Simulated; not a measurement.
**What a trial cell of Sn3Sb2 relaxes into**

Method: DFT PBE, scalar-relativistic, plane waves, PAW.

The start puts Sn3Sb2 on the sites of a reported Mg3P2 cell (Pn-3m, No. 224), with Sb in place of P, Sn in place of Mg, at a guessed volume.

Input of the last, converged step (default PAW datasets):

```yaml
crystal:
  lattice:
    - [7.1675072956, 0.0, 0.0]
    - [0.0, 7.1675072956, 0.0]
    - [0.0, 0.0, 7.1675072956]
  atoms:
    - { symbol: Sn, position: [0.0, 0.5, 0.5] }
    - { symbol: Sn, position: [0.0, 0.5, 0.0] }
    - { symbol: Sn, position: [0.5, 0.0, 0.5] }
    - { symbol: Sn, position: [0.0, 0.0, 0.5] }
    - { symbol: Sn, position: [0.5, 0.0, 0.0] }
    - { symbol: Sn, position: [0.5, 0.5, 0.0] }
    - { symbol: Sb, position: [0.25, 0.25, 0.25] }
    - { symbol: Sb, position: [0.25, 0.75, 0.75] }
    - { symbol: Sb, position: [0.75, 0.75, 0.25] }
    - { symbol: Sb, position: [0.75, 0.25, 0.75] }
basis:
  ecutwfc: 420
kpoints:
  mp_grid: { grid: [6, 6, 6] }
hamiltonian:
  xc: pbe
scf:
  occupations: { method: gaussian, width: 0.1 }
output:
  forces: true
  stress: true
  eigenvalues: true
relax:
  adjacent_minimum: "off"
  f_tol: 0.01
  max_steps: 80
  cell: { stress_tol: 0.05 }
```

Launched as:

```bash
dft run input.yaml --threads 1 --pin off --max-ram 2560MiB --backend cpu --events-out ev --progress --plain --runs-dir out
```

Time: 43 s on 1 thread of AMD EPYC 9B45 (Zen 5), with other jobs on the host, peak memory 0.89 GiB.

End of the output:

```
SCF converged after 5 iterations
Free energy (F): -62081.390747 eV
Harris-Foulkes:  -62081.390747 eV  (|F-HF|=3.64e-11)
Internal energy: -62081.364013 eV  (E = F + TS)
E sigma→0 (E₀):  -62081.377380 eV
Entropy (-TS):   -0.026734 eV (-2.673 meV/atom)
Fermi energy:    7.034961 eV
--- Per-component energies (eV) ---
  E_band       = -1639.422607
  E_kinetic    = 1937.164407
  E_local      = -14731.835411  (includes V_loc(G=0)·N_el)
  E_nonlocal   = 1251.644053
  E_hartree    = 7474.925927
  E_xc         = -2847.245742
  E_vxc        = -956.975151  (∫ρ·V_xc dr)
  E_paw        = -43106.740743  (= ΣΔE_a)
  E_vpaw       = -4089.272023  (= ΣTr[D̂ρ^β])
  E_aug_tail   = -0.000009  (compensation charges beyond the density's cutoff)
  E_ewald      = -12059.276494
  E_smearing   = -0.026734  (= −TS)
  E_closure    = 0.000000  (closes the sum)
  Σ components = -62081.390747   (vs F -62081.390747, Δ=0.00e0)
--- Forces (eV/Å), atoms counted from 1 ---
  atom   1  Sn     0.00000000     0.00000000     0.00000000
  atom   2  Sn     0.00000000     0.00000000     0.00000000
  atom   3  Sn     0.00000000     0.00000000     0.00000000
  atom   4  Sn     0.00000000     0.00000000     0.00000000
  atom   5  Sn     0.00000000     0.00000000     0.00000000
  atom   6  Sn     0.00000000     0.00000000     0.00000000
  atom   7  Sb     0.00000000     0.00000000     0.00000000
  atom   8  Sb     0.00000000     0.00000000     0.00000000
  atom   9  Sb     0.00000000     0.00000000     0.00000000
  atom  10  Sb     0.00000000     0.00000000     0.00000000
  max |Σ_I F_I| component: 2.31e-18 eV/Å
--- Stress (GPa, compression-positive) ---
       -0.000615       0.000000       0.000000
        0.000000      -0.000615       0.000000
        0.000000       0.000000      -0.000615
  P = ⅓ Tr σ = -0.0006 GPa (-0.006 kbar)
--- Relaxed structure (3 steps of the walk, 3 accepted, 1 SCFs on fresh bases) ---
  F+E_penalty+E_count = -62081.39074679 eV   max|allowed force component| = 1.186e-17 eV/Å   (the final SCF, on the basis selected at the relaxed cell)
  cell:  # Å, volume = 369.8362 Å³
    - [7.177995, 0.000000, 0.000000]
    - [0.000000, 7.177995, 0.0]
    - [0.000000, 0.0, 7.177995]
  atoms:
    - { symbol: Sn, position: [0.000000, 0.5, 0.5] }
    - { symbol: Sn, position: [0.000000, 0.5, 0.000000] }
    - { symbol: Sn, position: [0.5, 0.000000, 0.5] }
    - { symbol: Sn, position: [0.000000, 0.000000, 0.5] }
    - { symbol: Sn, position: [0.5, 0.000000, 0.000000] }
    - { symbol: Sn, position: [0.5, 0.5, 0.000000] }
    - { symbol: Sb, position: [0.25, 0.25, 0.25] }
    - { symbol: Sb, position: [0.25, 0.75, 0.75] }
    - { symbol: Sb, position: [0.75, 0.75, 0.25] }
    - { symbol: Sb, position: [0.75, 0.25, 0.75] }
```

Total energies depend on the potentials used, so only differences within one code and one set of settings carry meaning.

The result has space group Pn-3m (No. 224). Around Sn lie 4 Sb at 3.11 Å and 4 Sn at 3.59 Å; Sb has 6 Sn at 3.11 Å.

Against the elements it lies at 0.18 eV/atom. Energies over the elements count from the elements' standard structures at the same level, with no empirical corrections.

The k mesh leaves about 4 meV/atom of noise in metals. Spin–orbit coupling is left out.

A structure relaxed within its symmetry needn't be a true minimum.